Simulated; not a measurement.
Structures of CuGe3: which is lowest?

Plane-wave DFT with scalar-relativistic PAW potentials, cutoff 420 eV, Γ-centred meshes chosen by cell and gap, Gaussian smearing with energies taken to zero width. Every cell was relaxed (cell and atoms) in a run of its own, within the symmetry of its start. Functional: PBE.

Relaxed structures (starts from databases or built by putting these elements on another compound's sites):
A. Pm-3n, 8 atoms in the computed cell, a = 5.222 Å; sites (symmetry × multiplicity) Cu m-3. × 2, Ge -4m.2 × 6; start: built
B. Pm-3m, 4 atoms in the computed cell, a = 4.120 Å; sites (symmetry × multiplicity) Cu m-3m × 1, Ge 4/mm.m × 3; start: built
C. Fm-3m, 4 atoms in the computed cell, a = 6.537 Å; sites (symmetry × multiplicity) Cu m-3m × 4, Ge -43m × 8 + m-3m × 4; start: built

Q: Rank them by energy. Could pressure change the order?

A:
| structure | group | E − E(lowest) (meV/atom) | V (Å³/atom) | gap on mesh (eV) |
| --- | --- | --- | --- | --- |
| B | Pm-3m | 0.0 | 17.48 | 0.00 |
| C | Fm-3m | 35 | 17.46 | 0.00 |
| A | Pm-3n | 39 | 17.80 | 0.00 |

B is lowest, 35 meV/atom under C. The two lowest differ in volume by under 3 %, too little for a first-order estimate of what pressure does to that pair (other pairs aren't weighed here); with rigid cells even 3 % in favour of the higher one would need about 11 GPa. Other structures may lie lower than all of these, and vibrations aren't counted.

Timing: 3 timed runs behind this (PBE cell relaxation; inputs of 4 to 8 atoms) took 43 s to 2 min of wall time each, on one thread of Arm Neoverse V1. Launch command: `dft run input.yaml --threads 1 --pin off --max-ram 2560MiB --backend cpu --events-out ev --progress --plain --runs-dir out`. The hosts were shared, and the program was a development build.
